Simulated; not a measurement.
# ThAs in the rocksalt structure

Computed with an electronic-structure code (plane waves, PAW, 420 eV cutoff): PBE with spin–orbit coupling, two-component spinors, Γ-centred 10×10×10 mesh, 0.05 eV Gaussian smearing. The datasets are the program's generated set soft_2.

```cif
data_structure
_symmetry_space_group_name_H-M 'P 1'
_symmetry_Int_Tables_number 1
_cell_length_a 4.2474
_cell_length_b 4.2474
_cell_length_c 4.2474
_cell_angle_alpha 60.000
_cell_angle_beta 60.000
_cell_angle_gamma 60.000
_cell_volume 54.18
loop_
_atom_site_label
_atom_site_type_symbol
_atom_site_fract_x
_atom_site_fract_y
_atom_site_fract_z
_atom_site_occupancy
Th1 Th 0.50000 0.50000 0.50000 1
As1 As 0.00000 0.00000 0.00000 1
```

The start was a prototype's sites filled with these elements; the Crystallography Open Database holds the compound in this structure.

Problem. Which orbitals carry the states at the Fermi level, and how many states are there?

Solution. Within 0.1 eV of it: Th 6d 55 %, Th 5f 34 %, As 4p 8 % (shares among the projected shells). The density of states at the Fermi level is about 1.4 states/eV per cell, averaged over 0.3 eV.

Density of states (tetrahedra, averaged over 0.4 eV; states/eV per cell of 2 atoms; energy in eV from the Fermi level; projections on Löwdin-orthogonalised atomic orbitals, summed over sites):

```tsv
E	total	Th 5f j=7/2	Th 6d	Th 5f j=5/2	As 4p	Th 7s
-5.25	0.0	0.0	0.0	0.0	0.0	0.0
-4.85	0.4	0.0	0.1	0.0	0.2	0.1
-4.45	1.1	0.0	0.3	0.0	0.6	0.2
-4.05	1.4	0.0	0.3	0.0	0.7	0.2
-3.65	1.1	0.0	0.2	0.0	0.6	0.1
-3.25	2.1	0.0	0.8	0.0	1.2	0.1
-2.85	3.4	0.1	1.1	0.0	2.0	0.0
-2.45	3.2	0.1	1.0	0.1	1.8	0.0
-2.05	1.9	0.1	0.6	0.1	1.0	0.0
-1.65	0.4	0.0	0.1	0.0	0.2	0.0
-1.25	0.3	0.0	0.1	0.0	0.1	0.0
-0.85	0.6	0.0	0.3	0.1	0.1	0.0
-0.45	0.8	0.1	0.5	0.1	0.1	0.0
-0.05	1.3	0.2	0.7	0.2	0.1	0.0
0.35	1.6	0.3	0.7	0.4	0.1	0.0
0.75	1.8	0.3	0.7	0.6	0.0	0.0
1.15	3.8	0.7	0.8	2.1	0.0	0.0
1.55	5.9	0.8	0.7	4.2	0.0	0.0
1.95	8.0	4.6	0.9	2.2	0.1	0.1
2.35	7.9	4.6	0.5	2.6	0.1	0.0
2.75	4.8	3.2	0.8	0.7	0.0	0.0
3.15	5.0	1.9	2.0	0.6	0.3	0.2
3.55	3.9	0.9	2.0	0.3	0.3	0.2
3.95	3.6	0.5	2.0	0.2	0.3	0.4
```

With 27 valence electrons in the calculation's cell and no magnetic order, the Kramers pairs of bands, two electrons each, can't all be full or empty: band theory demands a metal. (Only strong correlation, outside this picture, could make a Mott insulator of it.) A formal count (Th⁴⁺, As³⁻) leaves 1 electron a formula unit beyond the anions' closed shells. It goes into the bands above the anion p states, which fits the metal found.

The run behind this (2 atoms in its input, 2 SCF iterations) needed 32 s (wall time) on 4 threads of Arm Neoverse V1, with a peak memory of 0.81 GiB. The command was `dft run input.yaml --threads 4 --pin off --max-ram 8192MiB --backend cpu --events-out ev --progress --plain --runs-dir out`. The host was shared, so the time is rough. The program was a development build.
